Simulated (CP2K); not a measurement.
# CdTe at PBE/SZV: moving one setting at a time, part 2 of 2

Which settings matter? One reference run, then one change at a time; some changes are unwise on purpose.

CP2K 2026.2. The steps go on from the part before.

### 6 Change: KPOINTS = 7x7x7

run.inp reads:

```
&GLOBAL
 PROJECT run
 RUN_TYPE ENERGY_FORCE
 PRINT_LEVEL LOW
&END GLOBAL
&FORCE_EVAL
 METHOD QS
 STRESS_TENSOR ANALYTICAL
 &DFT
  BASIS_SET_FILE_NAME BASIS_MOLOPT
  POTENTIAL_FILE_NAME GTH_POTENTIALS
  &QS
   EXTRAPOLATION USE_GUESS
  &END QS
  &MGRID
   CUTOFF 350
   REL_CUTOFF 50
  &END MGRID
  &XC
   &XC_FUNCTIONAL PBE
   &END XC_FUNCTIONAL
  &END XC
  &KPOINTS
   SCHEME MONKHORST-PACK 7 7 7
   SYMMETRY F
   FULL_GRID F
  &END KPOINTS
  &SCF
   ADDED_MOS 8
   EPS_SCF 1e-6
   MAX_SCF 80
   &DIAGONALIZATION
   &END DIAGONALIZATION
   &MIXING
    METHOD BROYDEN_MIXING
    ALPHA 0.3
   &END MIXING
   &SMEAR
    METHOD FERMI_DIRAC
    ELECTRONIC_TEMPERATURE [K] 232
   &END SMEAR
   &PRINT
    &ITERATION_INFO
    &END ITERATION_INFO
   &END PRINT
  &END SCF
  &PRINT
   &BAND_STRUCTURE
    FILE_NAME bands.bs
    ADDED_MOS 6
    &KPOINT_SET
     UNITS B_VECTOR
     SPECIAL_POINT 0.00000000 0.00000000 0.00000000
     NPOINTS 0
    &END KPOINT_SET
    &KPOINT_SET
     UNITS B_VECTOR
     SPECIAL_POINT -0.50000000 -0.50000000 0.00000000
     NPOINTS 0
    &END KPOINT_SET
    &KPOINT_SET
     UNITS B_VECTOR
     SPECIAL_POINT -0.37500000 -0.37500000 0.25000000
     NPOINTS 0
    &END KPOINT_SET
    &KPOINT_SET
     UNITS B_VECTOR
     SPECIAL_POINT -0.37500000 0.00000000 0.37500000
     NPOINTS 0
    &END KPOINT_SET
    &KPOINT_SET
     UNITS B_VECTOR
     SPECIAL_POINT 0.00000000 0.00000000 0.50000000
     NPOINTS 0
    &END KPOINT_SET
    &KPOINT_SET
     UNITS B_VECTOR
     SPECIAL_POINT -0.50000000 -0.25000000 0.25000000
     NPOINTS 0
    &END KPOINT_SET
   &END BAND_STRUCTURE
  &END PRINT
 &END DFT
 &SUBSYS
  &CELL
   A 4.63855701 0.00000000 0.00000000
   B 2.31927851 4.01710821 0.00000000
   C 2.31927851 1.33903607 3.78736594
  &END CELL
  &COORD
   SCALED
   Cd -0.00000000 0.00000000 0.00000000
   Te 0.25000000 0.25000000 0.25000000
  &END COORD
  &KIND Cd
   BASIS_SET SZV-MOLOPT-SR-GTH
   POTENTIAL GTH-PBE
  &END KIND
  &KIND Te
   BASIS_SET SZV-MOLOPT-SR-GTH
   POTENTIAL GTH-PBE
  &END KIND
 &END SUBSYS
 &PRINT
  &STRESS_TENSOR
  &END STRESS_TENSOR
  &FORCES
  &END FORCES
 &END PRINT
&END FORCE_EVAL
```

Started as:

```console
cp2k.psmp -i run.inp
```

The program printed (excerpt; [...] marks lines left out):

```text
[...]
 CP2K| version string:                                       CP2K version 2026.2
[...]
                             - Atoms:                                          2
[...]
                             - Spherical basis functions:                     13
[...]
 Number of electrons:                                                         18
[...]
     1 NoMix/Diag. 0.30E+00    0.3     1.33909365       -54.2753021139 -5.43E+01
[...]
     9 Broy./Diag. 0.30E+00    0.4     0.00000011       -54.2475651826 -5.02E-06
  *** SCF run converged in     9 steps ***
[...]
  Overlap energy of the core charge distribution:               0.00000000081485
  Self energy of the core charge distribution:                -91.51913244584948
  Core Hamiltonian energy:                                     27.87567452505964
  Hartree energy:                                              17.86348719826359
  Exchange-correlation energy:                                 -8.46759446090364
  Electronic entropic energy:                                  -0.00000000000006
  Fermi energy:                                                 0.12499502094194
  Total energy:                                               -54.24756518261511
  Total energy (extrapolated to T->0):                        -54.24756518261508
[...]
 ENERGY| Total FORCE_EVAL ( QS ) energy [hartree]            -54.247563194244101
 FORCES| Atomic forces [hartree/bohr]
 FORCES|   Atom     x               y               z               |f|
 FORCES|      1 -6.62101463E-11 -6.46667738E-07 -6.32694382E-08   6.49755485E-07
 FORCES|      2  7.46858528E-10  6.47059803E-07  6.35473237E-08   6.50173215E-07
 FORCES| Sum     6.80648381E-10  3.92065179E-10  2.77885501E-10
 FORCES| Total atomic force                                       8.33197261E-10
 STRESS| Analytical stress tensor [bar]
 STRESS|                        x                   y                   z
 STRESS|      x        3.07419078538E+04   1.52932629889E-02   1.08139763878E-02
 STRESS|      y        1.52932629889E-02   3.07465883376E+04   7.62630404564E-01
 STRESS|      z        1.08139763878E-02   7.62630404564E-01   3.07424031487E+04
 STRESS| 1/3 Trace                                             3.07436331134E+04
 STRESS| Determinant                                           2.90579895255E+13
[...]
```

Run time: 5.1 s. Hardware: 2 threads of Arm Neoverse V1, shared host; peak memory 0.23 GiB.

Against the reference run the gap moves by +0.01 eV and the energy by -6.3 meV/atom.

### 7 Change: CUTOFF = 200

run.inp, as its differences from that of step 6:

```diff
@@ -15,3 +15,3 @@
   &MGRID
-   CUTOFF 350
+   CUTOFF 200
    REL_CUTOFF 50
@@ -23,3 +23,3 @@
   &KPOINTS
-   SCHEME MONKHORST-PACK 7 7 7
+   SCHEME MONKHORST-PACK 5 5 5
    SYMMETRY F
```

Started as:

```console
cp2k.psmp -i run.inp
```

The program printed (excerpt; [...] marks lines left out):

```text
[...]
 CP2K| version string:                                       CP2K version 2026.2
[...]
                             - Atoms:                                          2
[...]
                             - Spherical basis functions:                     13
[...]
 Number of electrons:                                                         18
[...]
     1 NoMix/Diag. 0.30E+00    0.2     1.34564415       -54.2753295233 -5.43E+01
[...]
     9 Broy./Diag. 0.30E+00    0.3     0.00000012       -54.2471327802 -5.07E-06
  *** SCF run converged in     9 steps ***
[...]
  Overlap energy of the core charge distribution:               0.00000000081485
  Self energy of the core charge distribution:                -91.51913244584948
  Core Hamiltonian energy:                                     27.87797742190401
  Hartree energy:                                              17.86218470831238
  Exchange-correlation energy:                                 -8.46816246542764
  Electronic entropic energy:                                  -0.00000000000001
  Fermi energy:                                                 0.12795123553040
  Total energy:                                               -54.24713278024589
  Total energy (extrapolated to T->0):                        -54.24713278024588
[...]
 ENERGY| Total FORCE_EVAL ( QS ) energy [hartree]            -54.247130753875943
 FORCES| Atomic forces [hartree/bohr]
 FORCES|   Atom     x               y               z               |f|
 FORCES|      1 -2.78232051E-06 -2.24898950E-06 -1.19468538E-06   3.77180783E-06
 FORCES|      2  2.65082835E-06  2.17307274E-06  1.14100378E-06   3.61262034E-06
 FORCES| Sum    -1.31492156E-07 -7.59167513E-08 -5.36816024E-08
 FORCES| Total atomic force                                       1.61044263E-07
 STRESS| Analytical stress tensor [bar]
 STRESS|                        x                   y                   z
 STRESS|      x        3.08086967753E+04  -1.92224923105E+01  -1.35923545731E+01
 STRESS|      y       -1.92224923105E+01   3.08355906686E+04  -7.10095287452E+00
 STRESS|      z       -1.35923545731E+01  -7.10095287452E+00   3.08369942349E+04
 STRESS| 1/3 Trace                                             3.08270938929E+04
 STRESS| Determinant                                           2.92952604102E+13
[...]
```

Wall time 3.3 s (2 threads of Arm Neoverse V1, shared host); peak memory 0.18 GiB.

Against the reference run the gap moves by 0.00 eV and the energy by -0.4 meV/atom.

### 8 Change: CUTOFF = 60

run.inp, as its differences from that of step 7:

```diff
@@ -15,3 +15,3 @@
   &MGRID
-   CUTOFF 200
+   CUTOFF 60
    REL_CUTOFF 50
```

Started as:

```console
cp2k.psmp -i run.inp
```

The program printed (excerpt; [...] marks lines left out):

```text
[...]
 CP2K| version string:                                       CP2K version 2026.2
[...]
                             - Atoms:                                          2
[...]
                             - Spherical basis functions:                     13
[...]
 Number of electrons:                                                         18
[...]
     1 NoMix/Diag. 0.30E+00    0.2     1.34576825       -54.2829769844 -5.43E+01
[...]
     9 Broy./Diag. 0.30E+00    0.2     0.00000011       -54.2548781052 -5.25E-06
  *** SCF run converged in     9 steps ***
[...]
  Overlap energy of the core charge distribution:               0.00000000081485
  Self energy of the core charge distribution:                -91.51913244584948
  Core Hamiltonian energy:                                     27.87881258939899
  Hartree energy:                                              17.86148463184002
  Exchange-correlation energy:                                 -8.47604288144735
  Electronic entropic energy:                                  -0.00000000000001
  Fermi energy:                                                 0.12792523622292
  Total energy:                                               -54.25487810524299
  Total energy (extrapolated to T->0):                        -54.25487810524298
[...]
 ENERGY| Total FORCE_EVAL ( QS ) energy [hartree]            -54.254876073151735
 FORCES| Atomic forces [hartree/bohr]
 FORCES|   Atom     x               y               z               |f|
 FORCES|      1 -5.03441585E-04 -2.91304266E-04 -2.05588240E-04   6.16910147E-04
 FORCES|      2 -1.74740146E-05 -9.44612342E-06 -7.07490971E-06   2.10861277E-05
 FORCES| Sum    -5.20915600E-04 -3.00750389E-04 -2.12663150E-04
 FORCES| Total atomic force                                       6.37988616E-04
 STRESS| Analytical stress tensor [bar]
 STRESS|                        x                   y                   z
 STRESS|      x        4.65641219847E+04   3.20935403595E+03   2.26935601557E+03
 STRESS|      y        3.20935403595E+03   4.28629763334E+04   1.31095977575E+03
 STRESS|      z        2.26935601557E+03   1.31095977575E+03   4.19323704350E+04
 STRESS| 1/3 Trace                                             4.37864895844E+04
 STRESS| Determinant                                           8.29782730435E+13
[...]
```

Wall time 2.9 s (2 threads of Arm Neoverse V1, shared host); peak memory 0.15 GiB.

Against the reference run the gap moves by 0.00 eV and the energy by -105.8 meV/atom.

### 9 Results

The summary covers parts 1 to 2.

| change | ends | gap (eV) | energy (meV/atom) | pressure (GPa) | time |
| --- | --- | --- | --- | --- | --- |
| none | converged | 1.01 | 0 | 3.1 | 3.4 s |
| XC_FUNCTIONAL = OLYP | converged | +0.19 | – | +1.1 | 3.5 s |
| ELECTRONIC_TEMPERATURE = 1000 | converged | 0.00 | 0.0 | 0.0 | 3.8 s |
| XC_FUNCTIONAL = PADE | converged | -0.23 | – | -2.5 | 3.3 s |
| KPOINTS = 7x7x7 | converged | +0.01 | -6.3 | 0.0 | 5.1 s |
| CUTOFF = 200 | converged | 0.00 | -0.4 | 0.0 | 3.3 s |
| CUTOFF = 60 | converged | 0.00 | -105.8 | +1.3 | 2.9 s |

The first row holds values, the others changes from it. Keys are the program's: temperature in eV (tblite) or K (CP2K), cutoffs in Ry, CUTOFP in Å. Among the numerical settings, CUTOFF = 60 moves the energy most (-105.8 meV/atom). The changed runs test settings; they are no properties of the crystal.
